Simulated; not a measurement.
**Two states of MnCl₂**

```
Mn Cl
1.0
     6.07360    0.00000    0.00000
     0.00000    6.07360    0.00000
     0.00000    0.00000    3.99249
Mn Cl
2 4
Cartesian
  0.0000 0.0000 0.0000
  3.0368 3.0368 1.9962
  1.8464 1.8464 0.0000
  4.2272 4.2272 0.0000
  4.8832 1.1904 1.9962
  1.1904 4.8832 1.9962
```

The numbers come from plane-wave PAW DFT: PBE, 420 eV, 4×4×6 Γ-centred k points, gaussian occupations (width 0.0231 eV). Nothing was relaxed.

State A: Mn1 up, Mn2 down (collinear spin). State B: Mn1 up, Mn2 up (collinear spin).

Which state is lower, and how do they differ?

State A is lower by 19.2 meV an atom at zero smearing.

| state | free energy (meV/atom) | largest moment in a small sphere (μB) | net moment (μB/cell) | gap on mesh (eV) | pressure (GPa) | largest force (eV/Å) |
| --- | --- | --- | --- | --- | --- | --- |
| A | 0.0 | 4.41 | 0.00 | 2.18 | -3.3 | 0.06 |
| B | 19.2 | 4.47 | 10.00 | 1.71 | -2.7 | 0.09 |

Origin: a known structure type with other elements, at an estimated volume, so it need not be a known compound.

Of two timed runs behind this (inputs of 6 atoms), the shorter took 57 s of wall time and the longer 73 s, on one thread (processor not recorded). The program was a development build.
